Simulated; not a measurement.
Theory: DFT PBE, scalar-relativistic, plane waves, PAW. Settings: cutoff 420 eV, Γ-centred meshes spaced at most about 0.3 Å⁻¹, and about 0.25 Å⁻¹ or finer for metals (2π included), Gaussian smearing. No spin polarisation.

Temperature and zero-point effects are left out.

Two relaxed structures of Na3Nb2O:

A.

```xyz
6
Lattice="3.1404 0.0000 0.0000 0.0000 3.1404 0.0000 0.0000 0.0000 11.7119" Properties=species:S:1:pos:R:3 pbc="T T T"
Na    1.5702    0.0000   11.3523
Na    0.0000    1.5702   11.3523
Na    0.0000    0.0000    5.0243
Nb    1.5702    1.5702    2.4899
Nb    0.0000    0.0000    8.4608
O     1.5702    1.5702    8.1680
```

B.

```xyz
6
Lattice="2.2833 -9.3947 0.0000 2.2833 9.3947 0.0000 0.0000 0.0000 2.8715" Properties=species:S:1:pos:R:3 pbc="T T T"
Na    2.2833    0.0000    0.0000
Na    2.2833   -7.6663    1.4357
Na    2.2833    7.6663    1.4357
Nb    2.2833   -4.1906    1.4357
Nb    2.2833    4.1906    1.4357
O     0.0000    0.0000    0.0000
```

Problem. Which is lower in energy, and by how much?

Solution. B is lower, by 0.43 eV/atom. A has space group P4mm (No. 99), 19.3 Å³/atom and no gap on its mesh; B has space group Cmmm (No. 65), 20.5 Å³/atom and no gap. Counting Na or Nb atoms around O (for each partner element, those within 1.25 times its shortest distance or 1.15 times the sum of covalent radii, where it is the nearest in units of that sum or under 1.3), A has O 4 and B has O 6. The lower one is the more open, so pressure narrows the difference. Even the lower one lies +0.14 eV/atom against the reference forms of the elements (uncorrected), a margin that errors in the energy of the gaseous reference can exceed. Both come from invented guesses.

A magnetic state wasn't ruled out in cells without spin, among them P4mm, Cmmm. Cells relaxed within their symmetry can be saddle points.

The oxygen counts of 4 and 6 involve different metals: A puts O in a nearly flat square of Nb, whereas B surrounds it with a Na octahedron and has no Nb-O bond. B is in effect a stack of sodium-oxide slabs and buckled niobium sheets. In A the Nb atoms form square nets with a spacing of 3.1404 Å, wide for a metal that relies on d-d bonding, and the Nb-O bonds are stretched as well. In B the Nb-Nb contacts are 2.8715 Å along one axis and shorter still along the zigzag. Stronger Nb-Nb bonding together with a complete ionic shell around O probably accounts for most of the 0.43 eV/atom.

This separation within the cell mirrors the known chemistry, since Na and Nb hardly mix and Na binds oxygen about as strongly as Nb does. Because Na2O forms from its elements with a large release of heat, a mixture of Na2O, Na and Nb should lie well below B. The ordering therefore ranks two unfavourable arrangements and doesn't support Na3Nb2O as a stable compound.
